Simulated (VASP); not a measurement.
# GeH in VASP: relaxation of cell and atoms with LDA

Aim: the relaxation of cell and atoms of GeH with LDA.

Program: VASP 6.6.1. These are calculated values, not measurements. Logs are shortened: lines on timing, memory, paths and dates and some standing lists are left out, and cuts for length are marked.

**1. Starting point**

The cell holds a slab with vacuum, 4 atoms: a = 3.969 Å, b = 3.969 Å, c = 21.820 Å, α = 90.00°, β = 90.00°, γ = 120.00°.

The cell was built by a generator and needn't be a form met in nature.

**2. Relaxation of cell and atoms, LDA**

Input file INCAR:

```
SYSTEM = GeH
PREC     = Accurate       ! precision mode
ENCUT    = 600            ! plane-wave cutoff, eV
EDIFF    = 1E-7           ! SCF threshold, eV
ISMEAR   = 0              ! smearing method
SIGMA    = 0.03           ! smearing width, eV
LREAL    = .FALSE.        ! projectors in reciprocal space
LASPH    = .TRUE.         ! aspherical terms in the spheres
NELM     = 80             ! most SCF steps
ALGO     = Normal         ! electronic algorithm
ISIF     = 3              ! what is computed and relaxed
LWAVE    = .FALSE.        ! write WAVECAR
LCHARG   = .FALSE.        ! write CHGCAR
GGA      = CA             ! functional
IBRION   = 2              ! ionic algorithm
NSW      = 90             ! ionic steps
EDIFFG   = -0.005         ! ionic threshold
LATTICE_CONSTRAINTS= .TRUE. .TRUE. .FALSE.
```

Input file KPOINTS:

```
regular mesh
0
G
  9 9 1
  0 0 0
```

Input file POSCAR:

```
GeH                                     
1.0
    3.9693054765      0.0000000000      0.0000000000
   -1.9846527383      3.4375193754      0.0000000000
    0.0000000000      0.0000000000     21.8200000000
  Ge              H             
     2     2
Direct
     0.3333333300000021    0.6666666699999979    0.5167811156915908
     0.6666666699999979    0.3333333300000021    0.4832188843084091
     0.3333333300000021    0.6666666699999979    0.5874422291877968
     0.6666666699999979    0.3333333300000021    0.4125577708122035
```

Potentials or basis: VASP PAW LDA potentials, release 64 (Ge_d, H).

Command:

```
> cat potpaw_LDA.64/Ge_d/POTCAR potpaw_LDA.64/H/POTCAR > POTCAR
> mpirun -np 1 vasp_std > vasp.out
```

OUTCAR:

```text
SYSTEM = GeH
   PREC = Accurate
   ENCUT = 600
   EDIFF = 1E-7
   ISMEAR = 0
   LREAL = .FALSE.
   LASPH = .TRUE.
   NELM = 80
   ISIF = 3
   GGA = CA
   IBRION = 2
   NSW = 90
   EDIFFG = -0.005

 ion  position               nearest neighbor table
   1  0.333  0.667  0.517-   3 1.54   2 2.41   2 2.41   2 2.41
   2  0.667  0.333  0.483-   4 1.54   1 2.41   1 2.41   1 2.41
   3  0.333  0.667  0.587-   1 1.54
   4  0.667  0.333  0.413-   2 1.54

  LATTYP: Found a hexagonal cell.
 ALAT       =     3.9693054765
 C/A-ratio  =     5.4971833559

  Lattice vectors:

 A1 = (   3.9693054765,   0.0000000000,   0.0000000000)
 A2 = (  -1.9846527383,   3.4375193754,   0.0000000000)
 A3 = (   0.0000000000,   0.0000000000,  21.8200000000)

Analysis of symmetry for initial positions (statically):
=====================================================================
 Subroutine PRICEL returns:
 Original cell was already a primitive cell.

 Routine SETGRP: Setting up the symmetry group for a
 hexagonal supercell.

 Subroutine GETGRP returns: Found 12 space group operations
 (whereof 12 operations were pure point group operations)
 out of a pool of 24 trial point group operations.

The static configuration has the point symmetry D_3d.

Analysis of symmetry for dynamics (positions and initial velocities):
=====================================================================
 Subroutine PRICEL returns:
 Original cell was already a primitive cell.

 Routine SETGRP: Setting up the symmetry group for a
 hexagonal supercell.

 Subroutine GETGRP returns: Found 12 space group operations
 (whereof 12 operations were pure point group operations)
 out of a pool of 24 trial point group operations.

The dynamic configuration has the point symmetry D_3d.

 Subroutine INISYM returns: Found 12 space group operations
 (whereof 12 operations are pure point group operations),
 and found     1 'primitive' translations

----------------------------------------------------------------------------------------

                                     Primitive cell

  volume of cell :     297.7244

  direct lattice vectors                    reciprocal lattice vectors
     3.969305477  0.000000000  0.000000000     0.251933243  0.145453726  0.000000000
    -1.984652738  3.437519375  0.000000000     0.000000000  0.290907451  0.000000000
     0.000000000  0.000000000 21.820000000     0.000000000  0.000000000  0.045829514

  length of vectors
[... 63 lines left out ...]
 SYSTEM =  GeH
   PREC   = accura    normal or accurate (medium, high low for compatibility)
   ISTART =      0    job   : 0-new  1-cont  2-samecut
   ICHARG =      2    charge: 1-file 2-atom 10-const
   ISPIN  =      1    spin polarized calculation?
   LNONCOLLINEAR =      F non collinear calculations
   LSORBIT =      F    spin-orbit coupling
   LASPH  =      T    aspherical Exc in radial PAW
   ENCUT  =  600.0 eV  44.10 Ry    6.64 a.u.   7.93  7.93 43.58*2*pi/ulx,y,z
   NELM   =     80;   NELMIN=  2; NELMDL= -5     # of ELM steps
   EDIFF  = 0.1E-06   stopping-criterion for ELM
   LREAL  =      F    real-space projection
   EDIFFG = -.5E-02   stopping-criterion for IOM
   NSW    =     90    number of steps for IOM
   IBRION =      2    ionic relax: 0-MD 1-quasi-New 2-CG
   NFREE  =      1    steps in history (QN), initial steepest desc. (CG)
   ISIF   =      3    stress and relaxation
   ISYM   =      2    0-nonsym 1-usesym 2-fastsym
   POTIM  = 0.5000    time-step for ionic-motion
   TEBEG  =    0.0;   TEEND  =   0.0 temperature during run
   PSTRESS=    0.0 pullay stress
   NELECT =      30.0000    total number of electrons
   NUPDOWN=      -1.0000    fix difference up-down
   EMIN   =  10.00;   EMAX   =-10.00  energy-range for DOS
   EFERMI =   0.00;   METHOD = LEGACY
   ISMEAR =     0;   SIGMA  =   0.03  broadening in eV -4-tet -1-fermi 0-gaus
   EFERMI_NEDOS =   21; number of points for ismear=-14 and -15
   IALGO  =     38    algorithm
   IMIX   =      4    mixing-type and parameters
     AMIX     =   0.40;   BMIX     =  1.00
     AMIX_MAG =   1.60;   BMIX_MAG =  1.00
  volume/ion in A,a.u.               =      74.43       502.29
  Fermi-wavevector in a.u.,A,eV,Ry     =   0.761805  1.439603  7.896097  0.580347
  Thomas-Fermi vector in A             =   1.861126
   LORBIT       =      0    0 simple, 1 ext, 2 COOP (PROOUT), +10 PAW based schemes
   GGA     = CA    functional components
   LHFCALC =     F    Hartree Fock is set to
   AEXX    =    0.0000 exact exchange contribution
   IVDW    =     0    specifies the selected vdW correction
   LEPSILON=     F    determine dielectric tensor
   LRPA    =     F    only Hartree local field effects (RPA)
 conjugate gradient relaxation of ions
 non-spin polarized calculation
 Gauss-broadening in eV      SIGMA  =   0.03
  energy-cutoff  :      600.00
  volume of cell :      297.72
 maximum number of plane-waves:      9984
 NGX is ok and might be reduce to    32
   NGX = 15   NGY = 15   NGZ = 87

--------------------------------------- Ionic step        1  -------------------------------------------

 number of electron      30.0000009 magnetization

 Free energy of the ion-electron system (eV)
  ---------------------------------------------------
  ext. energy  EPLUGINS =         0.00000000
  ---------------------------------------------------
  free energy    TOTEN  =       -16.74503246 eV

  energy without entropy =      -16.74503246  energy(sigma->0) =      -16.74503246

------------------------ aborting loop because EDIFF is reached ----------------------------------------

  FORCE on cell =-STRESS in cart. coord.  units (eV):
  Direction    XX          YY          ZZ          XY          YZ          ZX
  --------------------------------------------------------------------------------------
  -------------------------------------------------------------------------------------
  Total       -0.0089308     -0.0089308      0.0085502      0.0000000      0.0000000     -0.0000000
  in kB       -0.0480602     -0.0480602      0.0460121      0.0000000      0.0000000     -0.0000000
  external PRESSURE =      -0.0167027 kB  Pullay stress =       0.0000000 kB
[... 63 lines left out ...]
--------------------------------------- Ionic step        3  -------------------------------------------

 number of electron      30.0000009 magnetization

 Free energy of the ion-electron system (eV)
  ---------------------------------------------------
  ext. energy  EPLUGINS =         0.00000000
  ---------------------------------------------------
  free energy    TOTEN  =       -16.74503593 eV

  energy without entropy =      -16.74503593  energy(sigma->0) =      -16.74503593

 E-fermi :  -3.3487     XC(G=0):  -2.4465

 val. band max:       -3.5064495442   @ k =   0.0000   0.0000   0.0000
 cond. band min:      -2.2442925090   @ k =   0.0000   0.0000   0.0000
 fundamental gap:      1.2621570353
 Fermi energy:        -3.3486805735

 k-point     1 :       0.0000    0.0000    0.0000
  band No.  band energies     occupation
      1     -27.7007      2.00000
      2     -27.7007      2.00000
      3     -27.6212      2.00000
      4     -27.6212      2.00000
      5     -27.5882      2.00000
      6     -27.5364      2.00000
[... 284 lines left out ...]
  FREE ENERGIE OF THE ION-ELECTRON SYSTEM (eV)
  ---------------------------------------------------
  free  energy   TOTEN  =       -16.7450359305 eV

  energy  without entropy=      -16.7450359305  energy(sigma->0) =      -16.74503593

 reached required accuracy - stopping structural energy minimisation
```

It took 1.9 min on 1 thread of Intel Xeon Platinum 8488C (Sapphire Rapids), shared host; peak memory 0.39 GiB.

Results:

```yaml
Free_energy: -16.7450 eV
Relaxed_volume: 74.42 Å³/atom
Relaxed_cell: a = 3.969 Å, b = 3.969 Å, c = 21.820 Å, α = 90.00°, β = 90.00°, γ = 120.00°
Space_group_after_relaxing_to_0.05_Å: P-3m1 (No. 164)
Energy_gained_by_relaxing: 0.0 meV/atom
Ionic_steps: 3
Band_gap_on_the_k_mesh: 1.26 eV, direct
```

Final structure:
```yaml
crystal:
  lattice:
    - [3.96906, 0.00000, 0.00000]
    - [-1.98453, 3.43731, 0.00000]
    - [0.00000, 0.00000, 21.82000]
  atoms:
    - { symbol: Ge, position: [0.33333, 0.66667, 0.51677] }
    - { symbol: Ge, position: [0.66667, 0.33333, 0.48323] }
    - { symbol: H, position: [0.33333, 0.66667, 0.58745] }
    - { symbol: H, position: [0.66667, 0.33333, 0.41255] }
```

Levels at points of the mesh, in eV from the valence-band top:
```
           k point  band 13  band 14  band 15  band 16  band 17  band 18
(0.00, 0.00, 0.00)    -2.45     0.00     0.00     1.26     3.77     4.21
```
